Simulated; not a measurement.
# Nb: what the functional changes

Aim: hold the geometry of Nb and change the functional (LDA, PBEsol, r²SCAN), with LAPW and PAW, to see how pressure and electronic structure move.

Program: an electronic-structure code. Level of theory: DFT, scalar-relativistic, functionals as named in each step. These are calculated values, not measurements.

1 further run of the same task is left out (set aside as unsound or not needed).

**1. The starting structure**

Symmetry: Im-3m, No. 229, cubic system. Conventional cell: a = 3.310 Å, b = 3.310 Å, c = 3.310 Å, α = 90.00°, β = 90.00°, γ = 90.00°. Nb (site symmetry m-3m) has 8 Nb at 2.87 Å as nearest neighbours.

Coordinates:

```
CELL_PARAMETERS angstrom
-1.65491 1.65491 1.65491
1.65491 -1.65491 1.65491
1.65491 1.65491 -1.65491
ATOMIC_POSITIONS crystal
Nb 0.00000 0.00000 0.00000
```

**2. LDA, LAPW**

Input file input.yaml:

```yaml
crystal:
  lattice:
    - [-1.6549121188, 1.6549121188, 1.6549121188]
    - [1.6549121188, -1.6549121188, 1.6549121188]
    - [1.6549121188, 1.6549121188, -1.6549121188]
  atoms:
    - { symbol: Nb, position: [0.0, 0.0, 0.0] }
kpoints:
  mp_grid: { grid: [16, 16, 16] }
  band_path:
    path:
      - [0.0, 0.0, 0.0]
      - [0.5, -0.5, 0.5]
      - [0.0, 0.0, 0.5]
      - [0.0, 0.0, 0.0]
      - [0.25, 0.25, 0.25]
      - [0.5, -0.5, 0.5]
      - [0.25, 0.25, 0.25]
      - [0.0, 0.0, 0.5]
    npoints: 5
scf:
  occupations: { method: fermi_dirac, width: 0.08 }
hamiltonian:
  xc: lda
  pseudopotentials: { kind: all_electron, lapw: { basis_error: 0.001 } }
output:
  forces: true
  stress: true
  eigenvalues: true
```

Standard output, cut to the lines that bear on the results:

```text
LAPW: plane waves up to 7.577 Å⁻¹, error target 1.0e-3 eV per atom; small_component_spin mean_spin; Nb in spheres of 1.433 Å, 29 of its electrons in bands, Dirac shells []
[...]
Pseudopotentials: kind: all_electron
Pseudopotential: Nb, LAPW, valence charge 29, Koelling and Harmon's equation, gaussian nucleus
Functional definition: SPW92
[...]
Crystal: 1 atoms, lattice volume = 18.129 Å³
Basis set: ecut = 218.72655817410154 eV, 135 PW (Γ), exchange–correlation at level 2
Bands: 19, of which v1, the nominal top of the filled ones, is band 15 counted from 1 (14 counted from 0)
Symmetry: 48 space group operations
Space group: Im-3m (ITA 229), of the structure as read, at distance tolerance 2.6e-5 Å
k-points: 145 of 4096
[...]
SCF iter   1: F=—  HF=-103836.639272 eV  |F-HF|=—  |Δ(HF+E_count)|=         —  Δρ=4.07e-2  dr2=2.10e-1  ethr=7.20e-4  ⟨swp⟩=2.6  Hψ=16984  notcnv=0
[...]
the basis was enlarged: its passes take 122.3 KiB over the memory plan, 1 of 1 planned eigensolver slots
[...]
SCF iter   7: F=-103836.150252 eV  HF=-103836.150253 eV  |F-HF|=1.53e-8  |Δ(HF+E_count)|=   6.42e-7  Δρ=1.96e-5  dr2=2.83e-8  ethr=1.93e-8  ⟨swp⟩=2.0  Hψ=7942  notcnv=0
[...]
NSCF: frozen V_eff on 36 k-points
SCF converged after 7 iterations
Free energy (F): -103836.150252 eV
[...]
E sigma→0 (E₀):  -103836.134837 eV
Entropy (-TS):   -0.030831 eV (-30.831 meV/atom)
Fermi energy:    19.522168 eV
[...]
--- Forces (eV/Å), atoms counted from 1 ---
  atom   1  Nb     0.00000000    -0.00000000     0.00000000
[...]
--- Stress (GPa, compression-positive) ---
       -9.851052       0.000000       0.000000
        0.000000      -9.851052      -0.000000
        0.000000      -0.000000      -9.851052
  P = ⅓ Tr σ = -9.8511 GPa (-98.511 kbar)
--- Band table (eV; the first three rows and the last of 145) ---
  k-point 0: bands = ["-322.3735", "-322.3735", "-322.3735", "-172.6334", "-172.6334", "-172.6166", "-172.6166", "-172.6166", "-34.6953", "-10.0607", "-10.0607", "-10.0607", "13.6013", "19.8590", "19.8590", "19.8590", "22.7397", "22.7397", "33.6579"]
[...]
```

Run time: 9 s. Hardware: 1 thread, shared host.

In short: pressure -9.85 GPa; no gap.

**3. LDA, PAW**

input.yaml, as its differences from that of step 2:

```diff
@@ -24,3 +24,3 @@
   xc: lda
-  pseudopotentials: { kind: all_electron, lapw: { basis_error: 0.001 } }
+  pseudopotentials: { kind: paw }
 output:
@@ -29 +29,2 @@
   eigenvalues: true
+  efg: { contact_densities: true }
```

Standard output, cut to the lines that bear on the results:

```text
Nb: output.efg is read without spin–orbit coupling, which moves field gradients at and beside such atoms by some per cent and up to a factor of two; PAW files take it under magnetization.noncollinear and magnetization.spin_orbit
[...]
Pseudopotentials: kind: paw
Pseudopotential: Nb, paw, valence charge 13, recommended cutoff 420 eV (normal)
[... 1 set-up line as earlier in the session ...]
[...]
Crystal: 1 atoms, lattice volume = 18.129 Å³
Basis set: ecut = 420 eV, 369 PW (Γ)
Bands: 11, of which v1, the nominal top of the filled ones, is band 7 counted from 1 (6 counted from 0)
[... 2 set-up lines as earlier in the session ...]
k-points: 145 of 4096
[...]
SCF iter   1: F=—  HF=-4442.582635 eV  |F-HF|=—  |Δ(HF+E_count)|=         —  Δρ=6.17e-3  dr2=1.91e-3  ethr=1.77e-3  ⟨swp⟩=5.0  Hψ=9292  notcnv=0
[...]
NSCF: frozen V_eff on 36 k-points
SCF converged after 6 iterations
Free energy (F): -4442.582211 eV
[...]
E sigma→0 (E₀):  -4442.566785 eV
Entropy (-TS):   -0.030852 eV (-30.852 meV/atom)
Fermi energy:    17.378435 eV
[...]
--- Forces (eV/Å), atoms counted from 1 ---
  atom   1  Nb    -0.00000000     0.00000000     0.00000000
[...]
--- Stress (GPa, compression-positive) ---
       -9.842333       0.000000       0.000000
        0.000000      -9.842333      -0.000000
       -0.000000      -0.000000      -9.842333
  P = ⅓ Tr σ = -9.8423 GPa (-98.423 kbar)
--- PAW observables at the nuclei: V_zz in 10²¹ V/m², potentials from the cell's mean, atoms counted from 1 ---
  atom   1  Nb V_zz =    -0.000000   η = 0.0000   by run symmetry: forbidden
            electrostatic potential = -6145.120093 V   contact ρ = 538589.145218 e/Å³
--- Band table (eV; the first three rows and the last of 145) ---
  k-point 0: bands = ["-36.8461", "-12.2147", "-12.2147", "-12.2147", "11.4586", "17.7143", "17.7143", "17.7143", "20.5931", "20.5931", "31.5182"]
[...]
```

Run time: 2.5 s. Hardware: 1 thread, shared host.

This run gives: pressure -9.84 GPa; no gap.

**4. PBEsol, LAPW**

input.yaml, as its differences from that of step 3:

```diff
@@ -23,4 +23,4 @@
 hamiltonian:
-  xc: lda
-  pseudopotentials: { kind: paw }
+  xc: pbesol
+  pseudopotentials: { kind: all_electron, lapw: { basis_error: 0.001 } }
 output:
@@ -29,2 +29 @@
   eigenvalues: true
-  efg: { contact_densities: true }
```

Standard output, cut to the lines that bear on the results:

```text
LAPW: plane waves up to 7.587 Å⁻¹, error target 1.0e-3 eV per atom; small_component_spin mean_spin; Nb in spheres of 1.433 Å, 29 of its electrons in bands, Dirac shells []
[...]
[... 2 set-up lines as earlier in the session ...]
Functional definition: PBEsol
[...]
Crystal: 1 atoms, lattice volume = 18.129 Å³
Basis set: ecut = 219.33379285088634 eV, 135 PW (Γ), exchange–correlation at level 2
Bands: 19, of which v1, the nominal top of the filled ones, is band 15 counted from 1 (14 counted from 0)
[... 2 set-up lines as earlier in the session ...]
k-points: 145 of 4096
[...]
SCF iter   1: F=—  HF=-103889.402405 eV  |F-HF|=—  |Δ(HF+E_count)|=         —  Δρ=4.24e-2  dr2=2.28e-1  ethr=7.83e-4  ⟨swp⟩=2.6  Hψ=16963  notcnv=0
[...]
SCF iter   7: F=-103888.910405 eV  HF=-103888.910405 eV  |F-HF|=2.07e-8  |Δ(HF+E_count)|=   1.46e-7  Δρ=1.92e-5  dr2=2.72e-8  ethr=1.95e-8  ⟨swp⟩=2.0  Hψ=7942  notcnv=0
[...]
NSCF: frozen V_eff on 36 k-points
SCF converged after 7 iterations
Free energy (F): -103888.910405 eV
[...]
E sigma→0 (E₀):  -103888.894979 eV
Entropy (-TS):   -0.030851 eV (-30.851 meV/atom)
Fermi energy:    19.658499 eV
[...]
--- Forces (eV/Å), atoms counted from 1 ---
  atom   1  Nb    -0.00000000    -0.00000000    -0.00000000
[...]
--- Stress (GPa, compression-positive) ---
       -5.985430      -0.000000      -0.000000
       -0.000000      -5.985430      -0.000000
       -0.000000      -0.000000      -5.985430
  P = ⅓ Tr σ = -5.9854 GPa (-59.854 kbar)
--- Band table (eV; the first three rows and the last of 145) ---
  k-point 0: bands = ["-322.5044", "-322.5044", "-322.5044", "-172.3710", "-172.3710", "-172.3550", "-172.3550", "-172.3550", "-34.5993", "-9.9418", "-9.9418", "-9.9418", "13.7182", "20.0153", "20.0153", "20.0153", "22.9034", "22.9034", "33.7488"]
[...]
```

Wall time 8.6 s (1 thread, shared host).

This run gives: pressure -5.99 GPa; no gap.

**5. PBEsol, PAW**

input.yaml, as its differences from that of step 4:

```diff
@@ -24,3 +24,3 @@
   xc: pbesol
-  pseudopotentials: { kind: all_electron, lapw: { basis_error: 0.001 } }
+  pseudopotentials: { kind: paw }
 output:
@@ -29 +29,2 @@
   eigenvalues: true
+  efg: { contact_densities: true }
```

Standard output, cut to the lines that bear on the results:

```text
Nb: output.efg is read without spin–orbit coupling, which moves field gradients at and beside such atoms by some per cent and up to a factor of two; PAW files take it under magnetization.noncollinear and magnetization.spin_orbit
[...]
[... 3 set-up lines as earlier in the session ...]
[...]
Crystal: 1 atoms, lattice volume = 18.129 Å³
Basis set: ecut = 420 eV, 369 PW (Γ), exchange–correlation on 40×40×40 points (8 copies of the dense FFT grid, shifted against one another)
Bands: 11, of which v1, the nominal top of the filled ones, is band 7 counted from 1 (6 counted from 0)
[... 2 set-up lines as earlier in the session ...]
k-points: 145 of 4096
[...]
NSCF: frozen V_eff on 36 k-points
SCF converged after 6 iterations
Free energy (F): -4495.458041 eV
[...]
E sigma→0 (E₀):  -4495.442611 eV
Entropy (-TS):   -0.030861 eV (-30.861 meV/atom)
Fermi energy:    17.518235 eV
[...]
--- Forces (eV/Å), atoms counted from 1 ---
  atom   1  Nb    -0.00000000     0.00000000     0.00000000
[...]
--- Stress (GPa, compression-positive) ---
       -5.975908      -0.000000       0.000000
        0.000000      -5.975908       0.000000
       -0.000000       0.000000      -5.975908
  P = ⅓ Tr σ = -5.9759 GPa (-59.759 kbar)
--- PAW observables at the nuclei: V_zz in 10²¹ V/m², potentials from the cell's mean, atoms counted from 1 ---
  atom   1  Nb V_zz =    -0.000000   η = 0.0000   by run symmetry: forbidden
            electrostatic potential = -6144.803493 V   contact ρ = 540049.782418 e/Å³
--- Band table (eV; the first three rows and the last of 145) ---
  k-point 0: bands = ["-36.7408", "-12.0856", "-12.0856", "-12.0856", "11.5785", "17.8740", "17.8740", "17.8740", "20.7606", "20.7606", "31.6100"]
[...]
```

Wall time 2.5 s (1 thread, shared host).

In short: pressure -5.98 GPa; no gap.

**6. r²SCAN, LAPW**

input.yaml, as its differences from that of step 5:

```diff
@@ -23,4 +23,4 @@
 hamiltonian:
-  xc: pbesol
-  pseudopotentials: { kind: paw }
+  xc: r2scan
+  pseudopotentials: { kind: all_electron, lapw: { basis_error: 0.001 } }
 output:
@@ -29,2 +29 @@
   eigenvalues: true
-  efg: { contact_densities: true }
```

Standard output, cut to the lines that bear on the results:

```text
LAPW: plane waves up to 7.590 Å⁻¹, error target 1.0e-3 eV per atom; small_component_spin mean_spin; Nb in spheres of 1.433 Å, 29 of its electrons in bands, Dirac shells []
[...]
[... 2 set-up lines as earlier in the session ...]
Functional definition: r2SCAN
[...]
Crystal: 1 atoms, lattice volume = 18.129 Å³
Basis set: ecut = 219.45747815662747 eV, 135 PW (Γ), exchange–correlation at level 3
Bands: 19, of which v1, the nominal top of the filled ones, is band 15 counted from 1 (14 counted from 0)
[... 2 set-up lines as earlier in the session ...]
k-points: 145 of 4096
[...]
SCF iter   1: F=—  HF=-103961.906865 eV  |F-HF|=—  |Δ(HF+E_count)|=         —  Δρ=4.11e-2  dr2=2.18e-1  dr2_τ=1.53e-1  ethr=7.47e-4  ⟨swp⟩=2.6  Hψ=17002  notcnv=0
[...]
the basis was enlarged: its passes take 1.7 MiB over the memory plan, 1 of 1 planned eigensolver slots
[...]
SCF iter   7: F=-103961.584128 eV  HF=-103961.584128 eV  |F-HF|=9.98e-8  |Δ(HF+E_count)|=   3.53e-6  Δρ=2.61e-5  dr2=5.26e-8  dr2_τ=4.52e-8  ethr=2.34e-8  ⟨swp⟩=2.0  Hψ=7943  notcnv=0
[...]
NSCF: frozen V_eff on 36 k-points
SCF converged after 7 iterations
Free energy (F): -103961.584128 eV
[...]
E sigma→0 (E₀):  -103961.569270 eV
Entropy (-TS):   -0.029716 eV (-29.716 meV/atom)
Fermi energy:    19.753150 eV
[...]
--- Forces (eV/Å), atoms counted from 1 ---
  atom   1  Nb     0.00000000    -0.00000000    -0.00000000
[...]
--- Stress (GPa, compression-positive) ---
       -1.142534       0.000000      -0.000000
        0.000000      -1.142534      -0.000000
       -0.000000      -0.000000      -1.142534
  P = ⅓ Tr σ = -1.1425 GPa (-11.425 kbar)
--- Band table (eV; the first three rows and the last of 145) ---
[... band rows left out ...]
[...]
```

Wall time 10 s (1 thread, shared host).

Read from it: pressure -1.14 GPa; no gap.

**7. r²SCAN, PAW**

input.yaml, as its differences from that of step 6:

```diff
@@ -24,3 +24,3 @@
   xc: r2scan
-  pseudopotentials: { kind: all_electron, lapw: { basis_error: 0.001 } }
+  pseudopotentials: { kind: paw }
 output:
@@ -29 +29,2 @@
   eigenvalues: true
+  efg: { contact_densities: true }
```

Standard output, cut to the lines that bear on the results:

```text
Nb: output.efg is read without spin–orbit coupling, which moves field gradients at and beside such atoms by some per cent and up to a factor of two; PAW files take it under magnetization.noncollinear and magnetization.spin_orbit
[...]
[... 1 set-up line as earlier in the session ...]
Pseudopotential: Nb, paw, valence charge 13, recommended cutoff 500 eV (meta_gga)
[... 1 set-up line as earlier in the session ...]
[...]
Crystal: 1 atoms, lattice volume = 18.129 Å³
Basis set: ecut = 500 eV, 459 PW (Γ), exchange–correlation on 96×96×96 points (64 copies of the dense FFT grid, shifted against one another)
Bands: 11, of which v1, the nominal top of the filled ones, is band 7 counted from 1 (6 counted from 0)
[... 2 set-up lines as earlier in the session ...]
k-points: 145 of 4096
[...]
NSCF: frozen V_eff on 36 k-points
SCF converged after 6 iterations
Free energy (F): -4563.644311 eV
[...]
E sigma→0 (E₀):  -4563.629447 eV
Entropy (-TS):   -0.029727 eV (-29.727 meV/atom)
Fermi energy:    17.617483 eV
[...]
--- Forces (eV/Å), atoms counted from 1 ---
  atom   1  Nb     0.00000000     0.00000000    -0.00000000
[...]
--- Stress (GPa, compression-positive) ---
       -1.131504       0.000000      -0.000000
        0.000000      -1.131504       0.000000
        0.000000      -0.000000      -1.131504
  P = ⅓ Tr σ = -1.1315 GPa (-11.315 kbar)
--- PAW observables at the nuclei: V_zz in 10²¹ V/m², potentials from the cell's mean, atoms counted from 1 ---
  atom   1  Nb V_zz =    +0.000000   η = 0.0000   by run symmetry: forbidden
            electrostatic potential = -6144.158786 V   contact ρ = 540535.342761 e/Å³
--- Band table (eV; the first three rows and the last of 145) ---
  k-point 0: bands = ["-38.5495", "-13.1033", "-13.1033", "-13.1033", "11.3449", "18.0460", "18.0460", "18.0460", "21.1472", "21.1472", "32.3358"]
[...]
```

Run time: 5.1 s. Hardware: 1 thread, shared host.

Result: pressure -1.13 GPa; no gap.

**8. Functionals side by side**

```
         run  pressure (GPa)  SCF cycles, all passes   time
   LDA, LAPW           -9.85                       7    9 s
    LDA, PAW           -9.84                       6  2.5 s
PBEsol, LAPW           -5.99                       7  8.6 s
 PBEsol, PAW           -5.98                       6  2.5 s
r²SCAN, LAPW           -1.14                       7   10 s
 r²SCAN, PAW           -1.13                       6  5.1 s
```

**9. Outcome**

| quantity | value |
| --- | --- |
| pressure, LDA (LAPW) | -9.85 GPa |
| pressure, PBEsol (LAPW) | -5.99 GPa |
| pressure, r²SCAN (LAPW) | -1.14 GPa |

**Reading.** At the same cell the pressure rises in the order LDA (-9.9 GPa) < PBEsol (-6.0 GPa) < r²SCAN (-1.1 GPa) (LAPW): the lower it is, the smaller the cell that the functional wants. Over the pairs set side by side here (LDA, PBEsol, r²SCAN), PAW stays within 0.01 GPa of LAPW.
